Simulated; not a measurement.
## Structure relaxation of CaRe3

Computed with an electronic-structure code, DFT PBE, scalar-relativistic, plane waves, PAW. Cutoff 420 eV, Γ-centred k mesh, Gaussian smearing, no spin polarisation in the final step.

CaRe3 was placed on the ReO3 structure type (Pm-3m, No. 221), with Ca in place of Re, Re in place of O, at a guessed volume.

```
CELL_PARAMETERS angstrom
4.48225 0.00000 0.00000
0.00000 4.48225 0.00000
0.00000 0.00000 4.48225
ATOMIC_POSITIONS crystal
Ca 0.00000 0.00000 0.00000
Re 0.50000 0.00000 0.00000
Re 0.00000 0.50000 0.00000
Re 0.00000 0.00000 0.50000
```

Cell and atoms relax at zero pressure; the relaxation can't lower the symmetry of the start. After a coarse first stage the cell is made exact in the group found at 0.06 Å.

The zero of energy is the elements' standard structures at the same level; no fitted shifts are applied.

**Question.** Describe the relaxed structure.

**Answer.** It keeps Pm-3m (No. 221). The result has the ReO3 structure. Conventional cell: a = 4.633 Å. Ca is coordinated by 6 Re at 2.32 Å; around Re lie 2 Ca at 2.32 Å.

```cif
data_structure
_symmetry_space_group_name_H-M 'Pm-3m'
_symmetry_Int_Tables_number 221
_cell_length_a 4.6329
_cell_length_b 4.6329
_cell_length_c 4.6329
_cell_angle_alpha 90.000
_cell_angle_beta 90.000
_cell_angle_gamma 90.000
_cell_volume 99.44
loop_
_atom_site_label
_atom_site_type_symbol
_atom_site_symmetry_multiplicity
_atom_site_Wyckoff_symbol
_atom_site_fract_x
_atom_site_fract_y
_atom_site_fract_z
_atom_site_occupancy
Ca1 Ca 1 a 0.00000 0.00000 0.00000 1
Re1 Re 3 d 0.50000 0.00000 0.00000 1
```

**Question.** What are its volume, energy, density and gap?

**Answer.** The volume per atom is 24.86 Å³. The density is 10.00 g/cm³ and the energy over the elements is 4.68 eV/atom. The gap on the 10×10×10 mesh is 0 eV (a metal).

The final run used a 10×10×10 mesh on its 4-atom cell and 0.10 eV smearing. For metals, differences of a few meV/atom aren't resolved. Spin–orbit coupling is left out. A structure relaxed within its symmetry needn't be a true minimum.

Cost: 3 runs of about 0.61 core-minutes in all, on Arm Neoverse V2 (shared hosts).